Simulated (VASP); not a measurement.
# Ionisation energy of a molecule: box far too small (2 Å between images)

The molecule overlaps its periodic images.

Each of these inputs has this fault, where another one for the same material works. The last column compares the two results.

| Material | Functional | What happens |
|---|---|---|
| AgCl, molecule in box | B3LYP | vertical ionisation energy 7.316 in place of 10.068 eV |
| GeSe, molecule in box | RPBE | vertical ionisation energy 7.884 in place of 9.583 eV |
| TlCl, molecule in box | PBE | vertical ionisation energy 8.989 in place of 9.697 eV |
| WO₃, molecule in box | HSE06 | vertical ionisation energy 10.229 in place of 11.074 eV |
| CsI, molecule in box | RPBE | vertical ionisation energy 3.301 in place of 7.466 eV |
| H₂Te, molecule in box | PBE | vertical ionisation energy 6.331 in place of 8.967 eV |
| SiH₃F, molecule in box | LDA | vertical ionisation energy 11.038 in place of 12.037 eV |

The input for AgCl that works:

INCAR.step1:
```
AEXX = 0.2 ; AGGAC = 0.81
AGGAX = 0.72 ; ALDAC = 0.19
ALGO = All ; DIPOL = 0.5 0.5 0.5
EDIFF = 1E-6 ; ENCUT = 340
GGA = B3 ; HFRCUT = -1
IDIPOL = 4 ; ISEARCH = 1
ISMEAR = 0 ; ISYM = 0
LASPH = True ; LCHARG = False
LDIPOL = True ; LHFCALC = True
LREAL = False ; LWAVE = False
NELM = 120 ; PREC = Accurate
PRECFOCK = Fast ; SIGMA = 0.01
```

INCAR.step2, as INCAR.step1 but for:
```
- NELM = 120
+ ISPIN = 2
+ MAGMOM = 0.50 0.50
+ NELECT = 17.0
+ NELM = 200
+ NUPDOWN = 1
```

KPOINTS:
```
Automatic mesh
0
Gamma
  1 1 1
  0 0 0
```

POSCAR:
```
AgCl
1.0
   11.9500000000      0.0000000000      0.0000000000
    0.0000000000     11.9500000000      0.0000000000
    0.0000000000      0.0000000000     11.9500000000
Cl Ag
1 1
Direct
    0.5814100427      0.4709246862      0.5409205021
    0.4185899573      0.5290753138      0.4590794979
```

Commands (each step's output is kept before the next begins):
```
cat potpaw_PBE.64/Cl/POTCAR potpaw_PBE.64/Ag/POTCAR > POTCAR
cp INCAR.step1 INCAR
mpirun -np 4 vasp_gam > vasp.out
rm WAVECAR CHG
cp INCAR.step2 INCAR
mpirun -np 4 vasp_gam > vasp.out
```

Vacuum between images (Å): 10 becomes 2.

Changes against the working input:
```
(POSCAR)
-   11.9500000000      0.0000000000      0.0000000000
-    0.0000000000     11.9500000000      0.0000000000
-    0.0000000000      0.0000000000     11.9500000000
+    3.9500000000      0.0000000000      0.0000000000
+    0.0000000000      3.9500000000      0.0000000000
+    0.0000000000      0.0000000000      3.9500000000
-    0.5814100427      0.4709246862      0.5409205021
-    0.4185899573      0.5290753138      0.4590794979
+    0.7462911418      0.4120379747      0.6237974684
+    0.2537088582      0.5879620253      0.3762025316
```

The working inputs serve as the yardstick here. Their own meshes and cutoffs needn't be converged.

Cost: 21 timed runs behind this (inputs of 2 to 5 atoms) took 3.4 s to 1.9 h of wall time each (median 4.5 min), on 4 MPI ranks of various AMD EPYC and Intel Xeon processors. Of these: PBE relaxation (2 runs, 2 to 3 atoms), 14 to 19 min each; LDA relaxation (5 atoms), 17 min; RPBE relaxation (2 runs, 2 atoms), 59 to 85 min each; B3LYP relaxation (2 atoms), 85 min; HSE06 relaxation (4 atoms), 1.9 h. The times give a sense of scale, and aren't a controlled comparison. The hosts were shared, so the times are rough.
